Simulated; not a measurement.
# MnSi at fixed geometry

One self-consistent run on MnSi (derived from a known structure by a point defect), nothing relaxed, to see whether it is a metal or has a gap, how the charge is shared and how far the cell is from equilibrium.

Program: an electronic-structure code. Level of theory: DFT, PBE, no spin polarisation, plane waves, PAW. These are calculated values, not measurements.

### 1 The cell

Cell: a = 3.880 Å, b = 3.866 Å, c = 5.813 Å, α = 71.24°, β = 72.06°, γ = 90.18°. First neighbours, in Å: Si1: 4 Mn at 2.14 to 2.63, 1 Si at 2.51; Si2: 4 Mn at 2.28 to 2.48, 1 Si at 2.51; Mn3: 2 Mn at 2.28 to 2.55, 4 Si at 2.28 to 2.63; Mn4: 4 Si at 2.14 to 2.60, 2 Mn at 2.28 to 2.55.

Its coordinates follow in the input file.

The run starts from a saved solution of this cell (checkpoint.read), perhaps found on another mesh.

### 2 Self-consistent run

The input, input.yaml:

```yaml
crystal:
  lattice:
    - [-0.006123, 3.879924, 0.053689]
    - [3.865617, -0.006123, 0.021282]
    - [1.90139, 1.865363, -5.16684]
  atoms:
    - { symbol: Si, position: [0.384867, 0.432407, 0.223409] }
    - { symbol: Si, position: [0.567155, 0.591229, 0.744907] }
    - { symbol: Mn, position: [0.815123, 0.180913, 0.496688] }
    - { symbol: Mn, position: [0.193929, 0.73451, 0.48015] }
kpoints:
  mp_grid: { grid: [5, 5, 4], shift: [0.0, 0.0, 0.5] }
magnetization:
  spin_polarized: false
scf:
  occupations: { method: fermi_dirac }
  lower_state_search: "off"
  max_iter: 200
hamiltonian:
  pseudopotentials: { kind: paw }
  xc: pbe
basis:
  ecutwfc: 420
  fft_grid_basis: typed
output:
  forces: true
  stress: true
  eigenvalues: true
  bader: true
  populations: true
  elf: true
  write_potential: true
  volumetric_format: npy
  dos:
    e_range: [-12, 8]
    de: 0.05
    projected: { site_lists: { Mn: [Mn], Si: [Si] } }
checkpoint:
  read: saved_state
```

Standard output:

```text
Warning: checkpoint.read: basis.xc_grid differs: saved 1, current 2 (points along each axis for each point of the dense box; where the key is left out runs that use forces, runs that use the stress, dielectric runs by a finite field, finite-displacement phonons, runs of phonons.displacement_patterns under a GGA or a meta-GGA, phonons by method: dfpt, dielectric runs by the response, runs on support functions, runs on PAW files under a meta-GGA or a hybrid on one, runs at kind: all_electron or under a hybrid on a GGA, runs under a text's formulas of a gradient, and runs on PAW files that evaluate rPW86 or Becke's exchange or LYP's correlation can take a finer level, which can go by the root key accuracy; a number is taken as typed: the saved number, typed, holds this deck to the state's level, where the deck is accepted there); the SCF iterates at this deck's level from the saved density; a trajectory continued from that state goes on on another energy surface; basis.xc_grid: 1, typed and accepted, keeps it on the saved one
Warning: RAYON_NUM_THREADS=2 ignored (pool sized by the plan → 2); use --threads N
Engine: dft, aarch64-unknown-linux-gnu
Pseudopotentials: kind: paw
Pseudopotential: Si, paw, valence charge 4, recommended cutoff 420 eV (normal), Si.paw
Pseudopotential: Mn, paw, valence charge 15, recommended cutoff 420 eV (normal), Mn.paw
Functional definition: PBE
  parameter kappa = 0.804
  parameter beta = 0.06672455060314922
  exchange = pbe_x(kappa = kappa, mu = beta*pi^2/3)
  correlation = pbe_c(beta = beta)
Crystal: 4 atoms, lattice volume = 78.039 Å³
Basis set: ecut = 420 eV, 1539 PW (Γ), exchange–correlation on 54×54×80 points (8 copies of the dense FFT grid, shifted against one another)
Bands: 23, of which v1, the nominal top of the filled ones, is band 19 counted from 1 (18 counted from 0)
Symmetry: 1 space group operations
Space group: P1 (ITA 1), of the structure as read, at distance tolerance 4.3e-5 Å
k-points: 50 of 100 (time reversal used)
Non-local potential: Si, projectors of the file, l = 0: 2, l = 1: 2, l = 2: 2
Non-local potential: Mn, projectors of the file, l = 0: 3, l = 1: 2, l = 2: 3, l = 3: 1
PAW form: soft (Blöchl's): semilocal exchange-correlation on the pseudo side does not see the compensation charge
PAW one-centre angular grid: Si, 110 points (default); XC on 64 Gauss nodes
PAW one-centre angular grid: Mn, 590 points (default); XC on 64 Gauss nodes
Initial density: read from a saved state, or passed on in memory by an earlier SCF of this step, an earlier step, the calling program or the single point that the run made first
Initial wavefunctions: pseudopotential atomic-orbital guess
Functional: x = pbe(κ = 0.804, μ = 0.2195149727645171), c = pbe(β = 0.06672455060314922)
iter 1 solved again at ethr=4.57e-6 eV; its pass at ethr=3.10e-3 eV (dr2=1.74e-3 eV) is discarded
SCF iter   1: F=—  HF=-9066.853876 eV  |F-HF|=—  |Δ(HF+E_count)|=         —  Δρ=2.46e-3  dr2=2.79e-3  ethr=4.57e-6  ⟨swp⟩=3.0  Hψ=7767  notcnv=0
eigensolver tolerance schedule calibrated: the retry pair's looser diagonalisation under-reported the residual by θ = 0.38 (0.13/decade); ethr = c·dr2/N_el runs at the constant in force after the calibration composes with the one it found (an armed cap, an earlier calibration), c = 5.7e-2
preconditioner: auto → LDOS  [metal: Δε(μ)=0.011 eV  Ē_g=3.688 eV  σ=0.100 eV  W_gap=0.03  n_scr=18 (ndim 8)  ℏωp=19.7 eV  f_vac=0.064  D(μ)=5.34/eV (n_scr^D=60)  β→1.0]
SCF iter   2: F=—  HF=-9066.862932 eV  |F-HF|=—  |Δ(HF+E_count)|=   9.06e-3  Δρ=1.05e-3  dr2=8.60e-4  ethr=4.15e-6  ⟨swp⟩=2.0  Hψ=1723  notcnv=0
SCF iter   3: F=—  HF=-9066.862850 eV  |F-HF|=—  |Δ(HF+E_count)|=   8.23e-5  Δρ=4.58e-4  dr2=1.31e-4  ethr=1.28e-6  ⟨swp⟩=2.0  Hψ=1654  notcnv=0
SCF iter   4: F=—  HF=-9066.862855 eV  |F-HF|=—  |Δ(HF+E_count)|=   5.04e-6  Δρ=4.69e-5  dr2=2.23e-6  ethr=1.95e-7  ⟨swp⟩=2.0  Hψ=1595  notcnv=0
SCF iter   5: F=—  HF=-9066.862861 eV  |F-HF|=—  |Δ(HF+E_count)|=   6.17e-6  Δρ=1.92e-5  dr2=2.80e-7  ethr=3.31e-9  ⟨swp⟩=2.0  Hψ=1721  notcnv=0
SCF iter   6: F=-9066.862861 eV  HF=-9066.862861 eV  |F-HF|=4.04e-8  |Δ(HF+E_count)|=   9.27e-8  Δρ=1.01e-5  dr2=7.26e-8  ethr=1.49e-10  ⟨swp⟩=9.8  Hψ=8795  notcnv=0
SCF 1 converged in 6 iterations: F = -9066.862861 eV  dr2 = 7.26e-8
SCF converged after 6 iterations
Free energy (F): -9066.862861 eV
Harris-Foulkes:  -9066.862861 eV  (|F-HF|=4.04e-8)
Internal energy: -9066.687961 eV  (E = F + TS)
E sigma→0 (E₀):  -9066.775411 eV
Entropy (-TS):   -0.174900 eV (-43.725 meV/atom)
Fermi energy:    7.440539 eV
--- Per-component energies (eV) ---
  E_band       = -664.793158
  E_kinetic    = 692.468666
  E_local      = -6396.299128  (includes V_loc(G=0)·N_el)
  E_nonlocal   = 530.678668
  E_hartree    = 2745.363512
  E_xc         = -337.028804
  E_vxc        = -383.459766  (∫ρ·V_xc dr)
  E_paw        = -3622.546569  (= ΣΔE_a)
  E_vpaw       = -598.886960  (= ΣTr[D̂ρ^β])
  E_aug_tail   = -0.000005  (compensation charges beyond the density's cutoff)
  E_ewald      = -2679.324301
  E_smearing   = -0.174900  (= −TS)
  E_closure    = -0.000000  (closes the sum)
  Σ components = -9066.862861   (vs F -9066.862861, Δ=0.00e0)
--- Forces (eV/Å), atoms counted from 1 ---
  atom   1  Si    -1.97635471     1.08281803     1.51352637
  atom   2  Si    -0.66735361     0.02857750    -0.75394164
  atom   3  Mn     0.48656112    -1.31193863     0.45070631
  atom   4  Mn     2.15718510     0.20051083    -1.21032488
  max |Σ_I F_I| component: 3.79e-5 eV/Å
--- Stress (GPa, compression-positive) ---
       -6.442984       1.632901      -2.487447
        1.632901     -12.545238       3.836983
       -2.487452       3.836982      -0.958757
  P = ⅓ Tr σ = -6.6490 GPa (-66.490 kbar)
--- Band table (eV; the first three rows and the last of 50) ---
  k-point 0: bands = ["-71.4714", "-71.3779", "-40.5268", "-40.2927", "-40.1936", "-40.1161", "-40.0489", "-40.0219", "-1.9639", "1.0675", "3.3719", "4.8760", "5.1035", "5.5463", "5.7280", "6.5022", "6.8662", "7.4544", "7.6520", "7.8653", "8.4754", "9.0751", "9.7121"]
  k-point 1: bands = ["-71.4714", "-71.3779", "-40.5268", "-40.2927", "-40.1936", "-40.1161", "-40.0489", "-40.0219", "-1.3813", "-0.2315", "3.7817", "5.0644", "5.2104", "5.6788", "5.8045", "6.3497", "6.6478", "7.5114", "7.8420", "8.4420", "8.6269", "8.7675", "9.2744"]
  k-point 2: bands = ["-71.4661", "-71.3831", "-40.5261", "-40.3024", "-40.1794", "-40.1139", "-40.0549", "-40.0250", "-1.7338", "1.3607", "3.4617", "4.7412", "5.1469", "5.4655", "5.9542", "6.2387", "6.6410", "7.1020", "7.5071", "7.7505", "8.2223", "8.6772", "9.4621"]
  k-point 49: bands = ["-71.4640", "-71.3852", "-40.5227", "-40.3126", "-40.1747", "-40.1154", "-40.0552", "-40.0252", "-0.6853", "1.0104", "4.1653", "4.3006", "4.9368", "5.5076", "5.9079", "6.1162", "6.3136", "6.5391", "7.2439", "7.4827", "7.9398", "8.4814", "8.9087"]
--- Löwdin populations: 4 sites ---
  site symbol       q [e]
     0     Si      4.1902
     1     Si      4.2297
     2     Mn     14.5826
     3     Mn     14.6169
  spilling = 0.010014 (of n_electrons = 38.000000)
--- Bader charges: 4 sites ---
  site symbol  charge [e]  shift [e]
     0     Si     -0.0012     0.0053
     1     Si     -0.1428     0.0038
     2     Mn      0.1119     0.0019
     3     Mn      0.0321     0.0035
  estimated error of the sums over rays = 7.6e-4 e
```

It took 61 s on 2 threads of an Arm CPU, shared host; peak memory 0.36 GiB.

### 3 Forces and stress

The largest forces, with each atom's nearest neighbour:

```csv
atom,force (eV/Å),nearest,distance (Å),direction
Si1,2.715,Mn4,2.14,away from it
Mn4,2.482,Si1,2.14,away from it
Mn3,1.470,Mn4,2.28,(others are as near)
Si2,1.007,Mn3,2.28,away from it
```

Principal stresses (compression positive): -14.38, -6.30, 0.73 GPa; their mean, the pressure, is -6.65 GPa.

### 4 Density of states

Counts of states in windows (eV from the Fermi level; tetrahedra), total and projected:

```csv
from,to,total,Mn s,Mn d,Si s,Si p
-8.0,-7.0,0.97,0.10,0.08,0.68,0.10
-7.0,-6.0,1.62,0.14,0.24,0.95,0.27
-6.0,-5.0,0.02,0.00,0.00,0.01,0.00
-5.0,-4.0,0.01,0.00,0.00,0.00,0.01
-4.0,-3.0,2.52,0.23,0.81,0.06,1.38
-3.0,-2.0,3.59,0.15,1.99,0.06,1.34
-2.0,-1.0,6.51,0.10,4.79,0.13,1.34
-1.0,0.0,5.07,0.06,3.88,0.06,0.91
```

The bands computed are complete only to about 1.1 eV above the Fermi level.

### 5 How the electrons are shared

By element, from the tables in the log (a charge is positive for electrons lost): Löwdin charges also hold the electrons that the projection spills.

```csv
element,atoms,Bader charge (e),Bader volume (Å³),Löwdin charge (e)
Si,2,-0.14 to 0.00,22.9 to 23.1,-0.23 to -0.19
Mn,2,+0.03 to +0.11,15.9 to 16.2,+0.38 to +0.42
```

Löwdin charges rest on a small set of atomic orbitals that misses 1.0 % of the electrons, so they need not add up to the cell's charge and can differ from Bader's even in sign.

### 6 Real-space fields

Maps in the plane spanned by a and b at height 0.497 along c (axes of the input's cell), one cell: a runs left to right (12 points from zero), b bottom to top (12 points), 90° apart. These are the smooth PAW fields, not the true ones near the nuclei.

Valence density. Values in e/Å³, 12 rows by 12 columns:
```
 0.60  1.00  1.53  1.15  0.49  0.27  0.23  0.24  0.29  0.38  0.47  0.51
 0.97  4.45 10.10  7.49  1.94  0.43  0.26  0.24  0.25  0.28  0.33  0.42
 1.55 10.30 25.10 18.30  4.18  0.59  0.27  0.23  0.23  0.24  0.28  0.39
 1.33  8.33 19.30 14.30  3.36  0.52  0.25  0.21  0.21  0.22  0.25  0.35
 0.65  2.32  4.71  3.63  1.08  0.33  0.22  0.20  0.20  0.22  0.25  0.32
 0.41  0.55  0.68  0.56  0.34  0.23  0.19  0.19  0.21  0.24  0.28  0.33
 0.41  0.36  0.32  0.27  0.22  0.19  0.18  0.21  0.30  0.47  0.58  0.50
 0.62  0.34  0.26  0.21  0.18  0.17  0.18  0.28  0.91  3.01  3.96  2.00
 1.32  0.35  0.24  0.19  0.17  0.16  0.19  0.44  3.09 13.30 18.30  8.01
 1.71  0.37  0.24  0.19  0.16  0.16  0.20  0.53  4.32 19.50 27.00 11.40
 1.09  0.39  0.27  0.20  0.17  0.17  0.20  0.41  2.25  9.11 12.30  5.49
 0.62  0.46  0.38  0.28  0.21  0.19  0.21  0.28  0.61  1.54  2.01  1.21
```

ELF. Values, 12 rows by 12 columns:
```
0.32 0.30 0.31 0.25 0.15 0.21 0.43 0.38 0.21 0.16 0.21 0.33
0.26 0.54 0.72 0.66 0.38 0.17 0.36 0.48 0.43 0.42 0.46 0.33
0.27 0.71 0.89 0.83 0.52 0.17 0.28 0.46 0.48 0.50 0.44 0.17
0.26 0.68 0.85 0.80 0.48 0.15 0.25 0.42 0.45 0.47 0.39 0.15
0.22 0.41 0.53 0.50 0.27 0.14 0.28 0.40 0.41 0.42 0.41 0.27
0.34 0.23 0.18 0.15 0.14 0.21 0.34 0.35 0.28 0.25 0.29 0.39
0.37 0.43 0.31 0.24 0.27 0.33 0.33 0.22 0.14 0.14 0.17 0.23
0.22 0.32 0.45 0.42 0.38 0.35 0.24 0.13 0.26 0.47 0.50 0.38
0.27 0.16 0.38 0.43 0.39 0.32 0.16 0.13 0.48 0.79 0.83 0.67
0.29 0.15 0.37 0.41 0.37 0.31 0.16 0.14 0.53 0.84 0.90 0.74
0.27 0.28 0.39 0.32 0.29 0.33 0.23 0.14 0.41 0.71 0.76 0.59
0.29 0.34 0.21 0.12 0.15 0.30 0.37 0.20 0.18 0.29 0.34 0.30
```

Atoms within 0.2 Å of the plane, in fractions of a and b: Mn at (0.82, 0.18), Mn at (0.19, 0.73).

Scans along the contacts give these minima of the density:

```csv
contact,length (Å),minimum at (fraction),density (e/Å³),ELF
Si1–Mn4,2.141,none clear,–,–
Mn3–Mn4,2.277,0.50,0.568,0.33
Si1–Si2,2.510,none clear,–,–
```

```
fraction  Si1–Mn4  Mn3–Mn4  Si1–Si2
     0.2    0.283     8.89    0.311
     0.3    0.518     2.44    0.462
     0.4    0.633    0.787     0.46
     0.5     0.68    0.568    0.437
     0.6     1.02    0.792    0.458
     0.7     3.07     2.44    0.458
     0.8     10.1      8.9    0.308
```

(Smooth valence density in e/Å³ at fractions of each contact.)

### 7 Outcome

| quantity | value |
| --- | --- |
| largest force | 2.715 eV/Å on Si1 |
| pressure | -6.6 GPa |
| formation energy (elements from separate runs) | 0.64 eV/atom |
| character | metal |
| density of states, mean within 0.25 eV of the Fermi level | 5.3 per eV per cell |
| Bader charges | Si -0.14 to 0.00, Mn +0.03 to +0.11 e |

**Reading.** Bands cross the Fermi level: a metal; within 0.25 eV of the Fermi level the density of states averages 5.3 per eV per cell, mostly Mn d (87 %). Forces reach 2.7 eV/Å, so the geometry is far from rest and the levels are not those of the relaxed cell. At -6.6 GPa the cell is stretched and would shrink, and unequal principal stresses would change its shape. Against the elements' reference phases (Si diamond, alpha-Mn (A12); separate runs with the same functional) the formation energy is 0.64 eV per atom, so at this geometry and without moments it is not bound against them. By Bader's partition Mn gives up most (+0.07 e) and Si takes most (-0.07 e).

Caveats: no spin polarisation, so a magnetic state may lie lower; the k mesh is coarse for a cell without a gap.
